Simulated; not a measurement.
An input and the part of its output that reports the observables at the nuclei.

The cell is a structure deposited in the COD, relaxed with PBE at fixed cell and then changed (z compressed by 1 %, ions relaxed).

```yaml
crystal:
  lattice:
    - [4.99, 0.0, 0.0]
    - [0.0, 5.05, 0.0]
    - [-0.88509, 0.0, 5.0728788]
  atoms:
    - { symbol: Ta, position: [0.2937587584, 0.0456425054, 0.2158613039] }
    - { symbol: Ta, position: [0.7062412416, 0.5456425054, 0.2841386961] }
    - { symbol: Ta, position: [0.7062412416, 0.9543574946, 0.7841386961] }
    - { symbol: Ta, position: [0.2937587584, 0.4543574946, 0.7158613039] }
    - { symbol: "N", position: [0.4428338356, 0.7558993651, 0.4797965817] }
    - { symbol: "N", position: [0.5571661644, 0.2558993651, 0.0202034183] }
    - { symbol: "N", position: [0.5571661644, 0.2441006349, 0.5202034183] }
    - { symbol: "N", position: [0.4428338356, 0.7441006349, 0.9797965817] }
    - { symbol: O, position: [0.0620946046, 0.3258170329, 0.3467165315] }
    - { symbol: O, position: [0.9379053954, 0.8258170329, 0.1532834685] }
    - { symbol: O, position: [0.9379053954, 0.6741829671, 0.6532834685] }
    - { symbol: O, position: [0.0620946046, 0.1741829671, 0.8467165315] }
kpoints:
  mp_grid: { grid: [6, 6, 6] }
scf:
  occupations: { method: fermi_dirac, width: 0.02 }
hamiltonian:
  xc: pbe
  pseudopotentials: { kind: paw }
output:
  forces: true
  stress: true
  populations: true
  efg:
    quadrupole_moments_barn: { Ta: 3.17, "N": 0.02044, O: -0.02558 }
    contact_densities: true
  write_density: true
  write_potential: true
  elf: true
  volumetric_format: npy
relax:
  f_tol: 0.02
  max_steps: 60
```

```sh
dft run input.yaml --threads 4 --pin off --max-ram 8192MiB --backend cpu --events-out ev --progress --plain --runs-dir out
```

The run relaxes the ions first, and the block belongs to the relaxed positions.

Of the output, the block on the nuclei alone is shown; the set-up, the SCF iterations, energies, forces and stress are cut. One atom of each set with nearly equal values is shown.

```
--- PAW observables at the nuclei: V_zz in 10²¹ V/m², potentials from the cell's mean, atoms counted from 1 ---
  atom   1  Ta V_zz =   -13.690002   η = 0.9076   by run symmetry: allowed   C_q = -1049.3422 MHz
            electrostatic potential = -14493.118483 V   contact ρ = 8154514.072066 e/Å³
  atom   5  N  V_zz =    +1.127033   η = 0.6052   by run symmetry: allowed   C_q = +0.5570 MHz
            electrostatic potential = -524.411319 V   contact ρ = 1414.590922 e/Å³
  atom   9  O  V_zz =    -2.907058   η = 0.8836   by run symmetry: allowed   C_q = +1.7981 MHz
            electrostatic potential = -631.917391 V   contact ρ = 2156.717453 e/Å³
```

The relaxation (4 steps) took 48 s of wall time (2.9 min of CPU time) and 0.96 GiB at its peak, on 4 threads of Intel Xeon Platinum 8259CL CPU @ 2.50GHz (Skylake/Cascade Lake) (x86_64; 16 cores open to the job, memory cap 8.0 GiB, no GPU), a shared host with a load of 0.7 a core.

Without spin–orbit coupling the gradients at and beside Ta can be off by some per cent, at some sites by more. With these PAW files V_zz is typically within 2 to 3 % of all-electron values, but misses above 10 % occur on Ta. At this changed cell the PBE pressure is 6 GPa.
